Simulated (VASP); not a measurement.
# Settings for TiO₂: electric field gradients

TiO₂, I4_1/amd (no. 141), 6 atoms in the cell. R2SCAN, electric field gradients; PAW potentials Ti_sv_GW, O_GW (PBE set). VASP 6.6.1.

Wanted: Vzz within 0.2 V/Å²; asymmetry within 0.03.

POSCAR:
```
TiO2
1.0
   -1.8921000000      1.8921000000      4.7573000000
    1.8921000000     -1.8921000000      4.7573000000
    1.8921000000      1.8921000000     -4.7573000000
Ti O
2 4
Direct
    0.7500000000      0.2500000000      0.5000000000
    0.0000000000      0.0000000000      0.0000000000
    0.7919000000      0.7919000000      0.0000000000
    0.5419000000      0.0419000000      0.5000000000
    0.9581000000      0.4581000000      0.5000000000
    0.2081000000      0.2081000000      0.0000000000
```

The series start from ENCUT (eV): 650; k mesh: 6 × 6 × 6; EDIFF (eV): 1e-7; LREAL: no. Each series keeps the choices made before it, and each single choice may use up half of a tolerance.

## ENCUT (eV)

| ENCUT (eV) | Vzz, largest deviation (V/Å²) | Asymmetry, largest deviation | SCF iterations |
|---|---|---|---|
| 450 | 0.50 | 0.016 | 21 |
| 550 | 0.15 | 0.003 | 22 |
| 650 | 0.10 | 0.001 | 22 |
| 750 | 0.07 | 0.000 | 21 |
| 850 | 0.03 | 0.001 | 22 |
| 1050 (reference) | 0.00 | 0.000 | 21 |

Chosen: 650, the loosest value from which every tighter one stays within half of the tolerance.

## k mesh

| k mesh | Vzz, largest deviation (V/Å²) | Asymmetry, largest deviation | SCF iterations |
|---|---|---|---|
| 3 × 3 × 3 | 0.81 | 0.204 | 23 |
| 4 × 4 × 4 | 0.06 | 0.003 | 21 |
| 5 × 5 × 5 | 0.04 | 0.004 | 22 |
| 6 × 6 × 6 | 0.02 | 0.000 | 22 |
| 8 × 8 × 8 | 0.01 | 0.000 | 21 |
| 10 × 10 × 10 (reference) | 0.00 | 0.000 | 21 |

Chosen: 4 × 4 × 4.

## EDIFF (eV)

| EDIFF (eV) | Vzz, largest deviation (V/Å²) | Asymmetry, largest deviation | SCF iterations | Time (s) |
|---|---|---|---|---|
| 0.0001 | 0.04 | 0.003 | 17 | 89 |
| 1e-5 | 0.01 | 0.002 | 19 | 98 |
| 1e-6 | 0.01 | 0.000 | 20 | 107 |
| 1e-7 | 0.00 | 0.000 | 21 | 97 |
| 1e-8 (reference) | 0.00 | 0.000 | 24 | 129 |

Chosen: 0.0001.

## LREAL

| LREAL | Vzz, largest deviation (V/Å²) | Asymmetry, largest deviation | SCF iterations | Time (s) |
|---|---|---|---|---|
| no | 0.00 | 0.000 | 17 | 89 |
| Auto | 0.00 | 0.000 | 17 | 114 |

Chosen: no; no other choice that stays within half of the tolerance saves 30 % of the time.

## All choices together

| Input | Vzz, largest deviation (V/Å²) | Asymmetry, largest deviation |
|---|---|---|
| defaults, on a 5 × 5 × 5 mesh (naive) | 1.54 | 0.026 |
| chosen settings | 0.19 | 0.000 |
| reference settings throughout | 0.00 | 0.000 |

The tolerance is met.

Values of the reference run: Vzz: 8.608, 8.608, 17.85, 17.85, 17.85, 17.85 V/A^2; Asymmetry: 0, 0, 0.493, 0.493, 0.493, 0.493.

## The input

INCAR:
```
METAGGA = R2SCAN
LMIXTAU = True
PREC = Accurate
ENCUT = 650
EDIFF = 1E-4
LREAL = False
LASPH = True
ALGO = Normal
NELM = 120
LWAVE = False
LCHARG = False
ISMEAR = 0
SIGMA = 0.02
LEFG = True
QUAD_EFG = 302 -25.58
KPAR = 4
```

KPOINTS:
```
Automatic mesh
0
Gamma
  4 4 4
  0 0 0
```

Commands:
```
cat potpaw_PBE.64/Ti_sv_GW/POTCAR potpaw_PBE.64/O_GW/POTCAR > POTCAR
mpirun -np 4 vasp_std > vasp.out
```

The chosen input took VASP 6.6.1 89 s on 4 cores (Intel Xeon Platinum 8488C (Sapphire Rapids)), a shared host.

## An input that fails: one k point for a small cell

It runs to its end, but against the unchanged starting input it is off by 37.81 V/Å² in the Vzz, 0.259 in the asymmetry.

k mesh: 6 × 6 × 6 becomes 1 × 1 × 1.

Changes against the starting input:
```
- KPAR = 4
```
